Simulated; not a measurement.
These are results of DFT PBE, scalar-relativistic, plane waves, PAW, not measurements. All cells share a 420 eV cutoff and Γ-centred k meshes spaced at most about 0.3 Å⁻¹ (about 0.25 or finer for metals, 2π included). Spin is collinear in cells that carry moments; the others ran without spin or lost their moments.

Temperature and zero-point effects are left out.

Question: Order these relaxed structures of Hf2TaN3 by energy, lowest first, with the energy over the lowest of them.
A. (no moments) Space group R-3m (No. 166), trigonal, a = 5.588 Å, c = 9.025 Å. Hf has 3 N at 2.10 Å, 1 Ta at 2.85 Å, 3 Ta at 3.23 Å, 4 Hf at 3.24–3.32 Å and 6 N at 3.25 Å; Ta has 6 N at 2.21 Å, 2 Hf at 2.85 Å and 6 Hf at 3.23 Å; N has 2 Hf at 2.10 Å and 2 Ta at 2.21 Å.
B. (parallel moments up to 0.9 μB) Space group P6/mmm (No. 191), hexagonal, a = 5.627 Å, c = 2.947 Å. Hf has 6 N at 2.19 Å, 2 Hf at 2.95 Å, 3 Hf at 3.25 Å and 3 Ta at 3.25 Å; around Ta lie 2 Ta at 2.95 Å, 12 N at 3.18 Å and 6 Hf at 3.25 Å; around N lie 4 Hf at 2.19 Å, 6 N at 2.81–2.95 Å and 4 Ta at 3.18 Å.

Answer: A (0 meV/atom), B (142 meV/atom). Counting N atoms around Hf and Ta (those within 1.25 times the shortest such distance or 1.15 times the sum of covalent radii, 1.27 where that leaves under three; the shortest distance is added where it exceeds 1.18 times the sum of covalent radii): A has Hf 3, Ta 6; B has Hf 6, Ta 12 from 3.2 Å. Both come from invented guesses. The lowest form computed isn't among them: it has space group P4mm (No. 99), 12.8 Å³/atom and lies 0.60 eV/atom below the best shown.

Spin–orbit coupling, which can matter for Hf and Ta, is left out. Another magnetic order may lie lower. Cells relaxed within their symmetry can be saddle points. Some candidate types were left out of the draw beforehand, so a known form may be missing.
